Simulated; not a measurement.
# LuGaF6 in 6 trial structures

LuGaF6 was placed in 6 structures, borrowed from other compounds or built from prototypes, and relaxed with PBEsol and then r2SCAN+rVV10, symmetry kept. Energies are static, from a final single point; gaps are the least over its mesh and special points. No spin polarisation and no zero-point or thermal terms; whether a cell exists isn't addressed.

| start | ends in | volume (Å³/atom) | energy, r2SCAN+rVV10 (meV/atom) | gap, r2SCAN+rVV10 (eV) | shaken (PBEsol) |
| --- | --- | --- | --- | --- | --- |
| TiAlNi6 type (No. 123) | P4/mmm | 9.30 | 870 | 0.92 | falls 843 meV |
| KCrF6 type (No. 148) | R-3 | 10.19 | 155 | 7.07 | falls 191 meV |
| MoWO6 type (No. 8) | Amm2 | 16.03 | 124 | 4.88 | falls 60 meV |
| LaYMg6 type (No. 38) | Amm2 | 12.35 | 252 | 4.45 | falls 68 meV |
| LaAlH6 type (No. 166) | R-3m | 10.67 | 179 | 6.41 | falls 208 meV |
| MgTiF6 type (No. 148) | R-3 | 13.29 | 0 | 6.70 | returns (8 atoms) |

Energies count from the lowest cell; the last column tells what a randomly displaced small cell does when relaxed without symmetry, which tests only the distortions that fit it.

Of the symmetric cells the lowest is the one started from MgTiF6 type (No. 148), which ends in R-3 (No. 148), 124 meV an atom below the next (MoWO6 type (No. 8)). Other structures, not tried here, could lie lower.

The cells shaken are PBEsol's, whose volumes can differ from those tabled by ten per cent. The falls are PBEsol's, in meV an atom on the shaken cell's own mesh; a cell that falls isn't a minimum, and its place in the table may change once it distorts.

The cells in order of energy (the first three):
- MgTiF6 type (No. 148): R-3, 13.29 Å³ an atom. Lu has 6 F at 2.13 Å; Ga has 6 F at 1.89 Å; F has 1 Ga at 1.89 Å and 1 Lu at 2.13 Å.
- MoWO6 type (No. 8): Amm2, 16.03 Å³ an atom. Around Lu lie 6 F at 2.03–2.14 Å; around Ga lie 6 F at 1.83–2.02 Å; around F lie 2 Ga at 2.00–2.02 Å; around F lie 2 Lu at 2.03–2.06 Å; around F lie 1 Ga at 1.83 Å and 1 Lu at 2.14 Å.
- KCrF6 type (No. 148): R-3, 10.19 Å³ an atom. Lu is surrounded by 12 F at 2.45–2.50 Å; Ga is surrounded by 6 F at 1.87 Å; F is surrounded by 1 Ga at 1.87 Å and 2 Lu at 2.45–2.50 Å.

The lowest symmetric cell:
```
CELL_PARAMETERS angstrom
2.55384 1.47446 4.70550
-2.55384 1.47446 4.70550
0.00000 -2.94892 4.70550
ATOMIC_POSITIONS crystal
Lu 0.50000 0.50000 0.50000
Ga 0.00000 0.00000 0.00000
F 0.63208 0.90335 0.23025
F 0.90335 0.23025 0.63208
F 0.76975 0.36792 0.09665
F 0.09665 0.76975 0.36792
F 0.36792 0.09665 0.76975
F 0.23025 0.63208 0.90335
```

The runs are scalar-relativistic, without spin-orbit coupling.

Wall time of the runs with 8 atoms in the input: r2SCAN+rVV10 single point (6 runs), 9.6 to 39 s each; r2SCAN+rVV10 relaxation (6 runs), 37 s to 4 min each; PBEsol relaxation (12 runs), 28 s to 9.9 min each. They ran on 4 threads of Arm Neoverse V1 or Arm Neoverse V2. Launch command: `dft run input.yaml --threads 4 --pin off --max-ram 4608MiB --backend cpu --events-out ev --progress --plain --runs-dir out`. Each time covers all that its run computed. The hosts were shared, and the program was a development build.
